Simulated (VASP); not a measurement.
Set up this calculation in VASP 6.6.1, as the native input.

* Task: single point
* Functional: LDA
* Potentials or basis: VASP PAW LDA potentials, release 64 (Hg, Se)
* Cutoff: 520 eV
* k mesh: 12 × 12 × 12
* Occupations: fermi-dirac, width 0.15 eV
* Spin: no spin polarisation
* Dipole correction: no
* Further INCAR settings: ALGO = Normal; EDIFF = 1e-06; NBANDS = 16

The structure of HgSe lies in POSCAR:

```
HgSe
1.0
    3.4478000000      0.0000000000      0.0000000000
    0.0000000000      3.4478000000      0.0000000000
    0.0000000000      0.0000000000      3.4478000000
Hg Se
1 1
Direct
    0.0000000000      0.0000000000      0.0000000000
    0.5000000000      0.5000000000      0.5000000000
```

Measurements of this composition are mostly on another form, of space group No. 216.

The input as run:

INCAR

```
ALGO     = Normal         # electronic algorithm
EDIFF    = 1E-6           # SCF threshold, eV
ENCUT    = 520            # plane-wave cutoff, eV
ISIF     = 2              # what is computed and relaxed
ISMEAR   = -1             # smearing method
LASPH    = True           # aspherical terms in the spheres
LCHARG   = False          # write CHGCAR
LREAL    = False          # projectors in reciprocal space
LWAVE    = False          # write WAVECAR
NBANDS   = 16             # bands
NELM     = 60             # most SCF steps
PREC     = Accurate       # precision mode
SIGMA    = 0.15           # smearing width, eV
```

KPOINTS

```
k-points
0
Gamma
  12 12 12
```

Potentials or basis: VASP PAW LDA potentials, release 64 (Hg, Se).

Run with:

```sh
$ cat potpaw_LDA.64/Hg/POTCAR potpaw_LDA.64/Se/POTCAR > POTCAR
$ mpirun -np 1 vasp_std > vasp.out
```

It gave:

- Pressure: 3.2 GPa
- Band gap on the k mesh: none (metal or under the smearing width)

It took 48 s on 1 thread of Intel(R) Xeon(R) Platinum 8488C (Sapphire Rapids), on a shared host, peak memory 0.18 GiB.
